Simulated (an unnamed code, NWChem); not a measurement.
## Errors in the dipole moment

8 molecules with two or more fluorines; the dipole moment in D, computed less measured. Shapes, held fixed at every level: PBE0-D4/def2-TZVP. No vibrational averaging. Dipoles are compared by magnitude; molecules under 1 D, whose direction can flip, are left out. Programs: unnamed code, NWChem 7.3.0. Measured values: NIST CCCBDB.

Levels: A = r2SCAN-D4/def2-TZVPP; B = B3LYP/6-31G* (spherical functions); C = B3LYP-D4/def2-TZVPP.

```csv
molecule,measured,A,B,C
SF2 (SMILES FSF),1.05,-0.12,+0.09,+0.07
CH2F2 (SMILES FCF),1.97,-0.17,-0.28,-0.10
CHF3 (trifluoromethane),1.65,-0.15,-0.26,-0.08
SO2F2 (sulfuryl fluoride),1.12,+0.02,+0.06,+0.01
C2F3N (cyanotrifluoromethane),1.33,+0.16,+0.14,+0.07
C2H2F2 (vinylidene fluoride),1.38,-0.34,-0.43,-0.21
C2H3F3 (SMILES CC(F)(F)F),2.32,-0.09,-0.31,-0.03
"C2H4F2 (1,1-difluoroethane)",2.27,-0.13,-0.33,-0.07
```

(1) Which level does best on this set, which worst, and which err to one side?

## Answers

(1) 
```
                             level           kind  mean error  mean absolute error  worst case
              r2SCAN-D4/def2-TZVPP       meta-GGA      -0.103                0.147      C2H2F2
B3LYP/6-31G* (spherical functions)  global hybrid      -0.165                0.237      C2H2F2
               B3LYP-D4/def2-TZVPP  global hybrid      -0.042                0.080      C2H2F2
```

On this set B3LYP-D4/def2-TZVPP has the smallest mean absolute error and B3LYP/6-31G* (spherical functions) the largest. r2SCAN-D4/def2-TZVPP is too low in 6 of 8; B3LYP/6-31G* (spherical functions) is too low in 5 of 8. The levels differ in basis as well as in method. The tabulated value of C2F3N is in doubt (older tables, estimates, or at odds with other calculations) and kept here. Over the 7 molecules whose values aren't doubted the mean absolute errors are A 0.146; B 0.251; C 0.081. The set is small.

Wall-clock times: B3LYP-D4/def2-TZVPP single point in the unnamed code (8 runs, 3 to 8 atoms), 0.55 to 3.7 s each on 2 to 4 threads; r2SCAN-D4/def2-TZVPP single point in the unnamed code (8 runs, 3 to 8 atoms), 0.85 to 4.2 s each on 2 to 4 threads; PBE0-D4/def2-TZVP vibrational analysis in the unnamed code (8 runs, 3 to 8 atoms), 2.9 to 87 s each on 2 to 4 threads. They ran on various AMD EPYC, Arm Neoverse and Intel Xeon processors (where recorded). Some hosts were shared, and the unnamed code was a development build.
